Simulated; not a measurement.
## Cr started on an In site in zincblende InP, 64 atoms, charge +2

All numbers below come from DFT, PBEsol, PAW, plane waves.

Command:

```sh
dft run in.yaml --threads 8 --pin off --max-ram 118750MiB --runs-dir r --events-out ev --progress --plain --backend cuda --devices 0, --max-vram 170GiB
```

The input less its lattice and atoms (starting moments on atoms near the defect: 1 μB in all):

```yaml
crystal:
  symmetry: { detect: false }
kpoints:
  mp_grid: { grid: [1, 1, 1], shift: [0.25, 0.25, 0.25] }
hamiltonian:
  xc: pbesol
total_charge: 2
magnetization:
  spin_polarized: true
scf:
  occupations: { method: fermi_dirac, width: 0.01 }
relax:
  f_tol: 0.03
  max_steps: 80
  escape_saddle: false
  adjacent_minimum: "off"
output:
  forces: true
  eigenvalues: true
  populations: true
  charged_corrections: { epsilon: 12.5 }
```

Start:

```
In Cr P
1.0
    11.75602    0.00000    0.00000
     0.00000   11.75602    0.00000
     0.00000    0.00000   11.75602
In Cr P
31 1 32
Direct
  0.00064 0.99879 0.99699
  0.00160 0.99917 0.50037
  0.99914 0.50103 0.99986
  0.00065 0.49677 0.49891
  0.50056 0.00146 0.99901
  0.50130 0.00289 0.50058
  0.50335 0.49684 0.99825
  0.25035 0.25294 0.00156
  0.24726 0.24779 0.49868
  0.25275 0.74893 0.99916
  0.24965 0.74946 0.50144
  0.74693 0.24832 0.99916
  0.75287 0.25140 0.49952
  0.74994 0.75058 0.00120
  0.74890 0.75021 0.50185
  0.25327 0.99991 0.24959
  0.25079 0.99964 0.74922
  0.24906 0.50050 0.24946
  0.25087 0.49878 0.75181
  0.75134 0.00122 0.24876
  0.75106 0.99869 0.74547
  0.74989 0.49871 0.24778
  0.74866 0.49878 0.75040
  0.00126 0.25057 0.24916
  0.00266 0.25021 0.74762
  0.99718 0.75008 0.24764
  0.99720 0.75313 0.74945
  0.50110 0.25084 0.25154
  0.50300 0.25422 0.75075
  0.50091 0.75035 0.24965
  0.50352 0.74910 0.75145
  0.50004 0.50193 0.50053
  0.12433 0.12494 0.12163
  0.12355 0.12272 0.62596
  0.12224 0.62574 0.12501
  0.12737 0.62399 0.62457
  0.62609 0.12447 0.12509
  0.62661 0.12215 0.62507
  0.62810 0.62515 0.12239
  0.62188 0.62609 0.62807
  0.37554 0.37217 0.12558
  0.37237 0.37461 0.62640
  0.37359 0.87369 0.12490
  0.37688 0.87466 0.62631
  0.87443 0.37642 0.12315
  0.87569 0.37753 0.62363
  0.87566 0.87411 0.12807
  0.87565 0.87598 0.62093
  0.37429 0.12429 0.37401
  0.37640 0.12949 0.87464
  0.37509 0.62248 0.37264
  0.37602 0.62563 0.87570
  0.87604 0.12673 0.37651
  0.87426 0.12654 0.87665
  0.87492 0.62904 0.37351
  0.87734 0.62432 0.87376
  0.12619 0.37695 0.37508
  0.12401 0.37562 0.87445
  0.12629 0.87439 0.37930
  0.12530 0.87727 0.87401
  0.62402 0.37751 0.37782
  0.62362 0.37499 0.87696
  0.62436 0.87402 0.37393
  0.62113 0.87578 0.87401
```

Steps:

```csv
step,energy less the first (eV),largest force component (eV/Å)
start,0.000,1.175
1,-1.082,0.416
2,-1.145,0.318
3,-1.206,0.086
4,-1.212,0.042
5,-1.213,0.005
```

A structure on the way, about -1.14 eV from the start:

```xyz
64
Lattice="11.7560 0.0000 0.0000 0.0000 11.7560 0.0000 0.0000 0.0000 11.7560" Properties=species:S:1:pos:R:3 pbc="T T T"
In    0.0109    0.0069   11.7480
In    0.0075   11.7504    5.8783
In   11.7518    5.8946   11.7516
In    0.0071    5.8857    5.8789
In    5.8857    0.0038   11.7454
In    5.8863    0.0107    5.8840
In    5.8883    5.8790   11.7547
In    2.9467    2.9492    0.0131
In    2.9680    2.9670    5.8814
In    2.9493    8.8175   11.7552
In    2.9562    8.8069    5.8977
In    8.8223    2.9328    0.0008
In    8.8147    2.9596    5.8917
In    8.8216    8.8240    0.0018
In    8.7768    8.7773    5.8677
In    2.9507    0.0089    2.9413
In    2.9574    0.0022    8.8190
In    2.9762    5.8921    2.9685
In    2.9615    5.8971    8.8026
In    8.8298    0.0035    2.9444
In    8.8229    0.0023    8.8107
In    8.8112    5.8987    2.9534
In    8.7862    5.8785    8.7803
In    0.0159    2.9471    2.9366
In    0.0073    2.9471    8.8214
In   11.7553    8.8214    2.9433
In    0.0041    8.8232    8.8119
In    5.8897    2.9753    2.9729
In    5.8977    2.9643    8.7981
In    5.8996    8.8084    2.9541
In    5.8823    8.7794    8.7831
Cr    5.8323    5.8292    5.8223
P     1.4714    1.4660    1.4700
P     1.4817    1.4819    7.3432
P     1.4824    7.3455    1.4818
P     1.4659    7.3476    7.3465
P     7.3408    1.4806    1.4883
P     7.3499    1.4802    7.3428
P     7.3425    7.3459    1.4644
P     7.1819    7.1889    7.1905
P     4.4147    4.4204    1.4772
P     4.5216    4.5261    7.2617
P     4.4134   10.2789    1.4758
P     4.4160   10.2845    7.3432
P    10.2743    4.4093    1.4752
P    10.2884    4.4149    7.3451
P    10.2943   10.2937    1.4613
P    10.2585   10.2592    7.3307
P     4.4128    1.4791    4.4127
P     4.4099    1.4903   10.2728
P     4.5239    7.2752    4.5202
P     4.4113    7.3418   10.2869
P    10.2846    1.4840    4.4064
P    10.2829    1.4653   10.2746
P    10.2858    7.3399    4.4131
P    10.2583    7.3511   10.2563
P     1.4759    4.4164    4.4083
P     1.4829    4.4179   10.2791
P     1.4850   10.2744    4.4004
P     1.4726   10.2836   10.2806
P     7.2814    4.5196    4.5155
P     7.3522    4.4100   10.2835
P     7.3428   10.2935    4.4094
P     7.3461   10.2640   10.2594
```

End:

```
In Cr P
1.0
    11.75602    0.00000    0.00000
     0.00000   11.75602    0.00000
     0.00000    0.00000   11.75602
In Cr P
31 1 32
Direct
  0.00031 0.00026 0.99985
  0.00060 0.00057 0.50004
  0.00062 0.50045 0.00012
  0.00053 0.50024 0.49979
  0.50051 0.00049 0.00010
  0.50035 0.00042 0.49981
  0.50035 0.50025 0.00001
  0.25035 0.25028 0.00033
  0.25320 0.25310 0.49954
  0.25052 0.75080 0.00010
  0.25264 0.74818 0.50140
  0.75086 0.25047 0.00007
  0.74820 0.25255 0.50141
  0.75056 0.75047 0.00005
  0.74755 0.74745 0.49833
  0.25037 0.00075 0.24988
  0.25055 0.00052 0.75042
  0.25323 0.49993 0.25270
  0.25264 0.50179 0.74778
  0.75091 0.00046 0.25007
  0.75056 0.00046 0.75008
  0.74824 0.50179 0.25214
  0.74760 0.49871 0.74707
  0.00078 0.25032 0.24990
  0.00054 0.25052 0.75037
  0.00057 0.75081 0.25010
  0.00058 0.75050 0.75003
  0.50007 0.25306 0.25266
  0.50182 0.25256 0.74776
  0.50181 0.74818 0.25213
  0.49878 0.74748 0.74706
  0.49842 0.49834 0.49792
  0.12497 0.12495 0.12455
  0.12691 0.12687 0.62445
  0.12691 0.62483 0.12648
  0.12507 0.62452 0.62412
  0.62492 0.12681 0.12644
  0.62457 0.12497 0.62416
  0.62459 0.62455 0.12459
  0.61004 0.61001 0.60964
  0.37533 0.37524 0.12487
  0.38751 0.38744 0.61377
  0.37576 0.87349 0.12648
  0.37540 0.87534 0.62428
  0.87351 0.37573 0.12646
  0.87538 0.37537 0.62424
  0.87520 0.87509 0.12472
  0.87280 0.87276 0.62390
  0.37533 0.12529 0.37485
  0.37579 0.12689 0.87311
  0.38751 0.61419 0.38704
  0.37539 0.62469 0.87492
  0.87351 0.12689 0.37532
  0.87519 0.12515 0.87470
  0.87537 0.62468 0.37495
  0.87284 0.62434 0.87234
  0.12536 0.37525 0.37484
  0.12694 0.37573 0.87308
  0.12694 0.87350 0.37534
  0.12518 0.87513 0.87471
  0.61421 0.38743 0.38700
  0.62473 0.37534 0.87488
  0.62473 0.87529 0.37494
  0.62437 0.87274 0.87235
```

Self-consistency was reached.

Time: 11 s of wall time on one NVIDIA GB200 with 8 processor threads, on a host shared with other runs; peak host memory 2.1 GiB.

(1) How much energy did the relaxation gain, and which atom moved most?

The moment started at 1 μB and ended at 1.0 μB; no other spin state is shown. The one k point has no symmetry partners, which can distort the end along one axis.

Answers

(1) 1.21 eV in 5 steps, from a start with small random displacements; atom 40 (P) moved 0.32 Å, the median atom 0.04 Å (drift of the whole cell removed).
